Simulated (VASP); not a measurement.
**HfS2: single point with PBE**

HfS2, a slab with vacuum:

```xyz
3
Lattice="3.6281 0.0000 0.0000 -1.8141 3.1421 0.0000 0.0000 0.0000 22.8800" Properties=species:S:1:pos:R:3 pbc="T T T"
S     0.0000    2.0947    7.3283
S     1.8141    1.0474   10.2434
Hf    0.0000    0.0000    8.7854
```

The cell was built by a generator and needn't be a form met in nature.

```
Program                : VASP 6.6.1
Task                   : single point
Functional             : PBE
Potentials or basis    : VASP PAW PBE potentials, release 64 (S, Hf_pv)
Cutoff                 : 520 eV
k mesh                 : 12 × 12 × 1
Occupations            : gaussian, width 0.04 eV
Spin                   : no spin polarisation
Dipole correction      : yes
Further INCAR settings : ALGO = Normal; EDIFF = 1e-06; NBANDS = 18
```

- Largest force: 0.077 eV/Å
- Band gap on the k mesh: 1.24 eV, indirect (least direct gap 2.08 eV)
- Ionisation potential of the upper face: 6.37 eV

Forces on the atoms (eV/Å):
```
S    0.000  0.000  0.068
S    0.000  0.000 -0.077
Hf   0.000  0.000  0.009
```

Levels at points of the mesh, in eV from the valence-band top:
| k point | band 8 | band 9 | band 10 | band 11 | band 12 | band 13 | band 14 | band 15 |
| --- | --- | --- | --- | --- | --- | --- | --- | --- |
| (0.00, 0.00, 0.00) | -2.56 | -0.91 | 0.00 | 0.00 | 2.08 | 2.08 | 2.77 | 5.32 |
| (0.50, 0.00, 0.00) | -2.38 | -2.30 | -1.30 | -1.04 | 1.24 | 4.15 | 4.23 | 6.23 |

Wall time 90 s on 1 thread of AMD EPYC 9R45 (Zen 5), with other jobs on the host, peak memory 0.37 GiB.

Caveat: spin-orbit coupling is left out, which moves the levels of the heavy elements.
